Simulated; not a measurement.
Free-standing sheet of LuBrO, relaxed with PBE+D3(BJ):

```yaml
crystal:
  lattice:
    - [3.75176, 0.00000, 0.00000]
    - [0.00000, 3.75176, 0.00000]
    - [0.00000, 0.00000, 34.00000]
  periodic: [true, true, false]
  atoms:
    - { symbol: Lu, position: [0.00000, 0.50000, 0.53291] }
    - { symbol: Lu, position: [0.50000, 0.00000, 0.46709] }
    - { symbol: O, position: [0.00000, 0.00000, 0.50000] }
    - { symbol: O, position: [0.50000, 0.50000, 0.50000] }
    - { symbol: Br, position: [0.50000, 0.00000, 0.58199] }
    - { symbol: Br, position: [0.00000, 0.50000, 0.41801] }
```

All runs: unnamed code, plane waves and PAW. First level: PBE+D3(BJ), scalar-relativistic. Plane waves to 420 eV, a k mesh through Γ of 6×6×1 on the computed 6-atom cell and Gaussian smearing (0.02 eV); no spin polarisation. No periodic images along c.

```
Band gap on the sampled k points                  : 4.41 eV
Least direct gap                                  : 4.41 eV (the gap is direct)
Ionisation potential from the Kohn-Sham band edge : 7.17 eV
Electron affinity from the Kohn-Sham band edge    : 2.76 eV
```

Problem. What does PBE+D3(BJ) with spin-orbit coupling give at the same atoms (6×6×1 mesh, 420 eV)?

Solution. Band gap on the sampled k points 4.26 eV; least direct gap 4.26 eV (the gap is direct); ionisation potential from the Kohn-Sham band edge 7.03 eV; electron affinity from the Kohn-Sham band edge 2.76 eV.

The sheet is a generated trial structure of the MOX type, which may not exist.

Spin-orbit coupling narrows the gap by 0.14 eV: against the vacuum the valence top moves by +0.14 eV and the conduction bottom by 0.00 eV.

Wall time of the runs with 6 atoms in the input: PBE+D3(BJ) single point, 31 s; PBE+D3(BJ) single point with spin-orbit coupling, 4.1 min. They ran on 4 threads of Arm Neoverse V2. Launch command: `dft run input.yaml --threads 4 --pin off --max-ram 10240MiB --backend cpu --events-out ev --progress --plain --runs-dir out`. The times give a sense of scale, and aren't a controlled comparison. The hosts were shared with other jobs. The program was a development build.
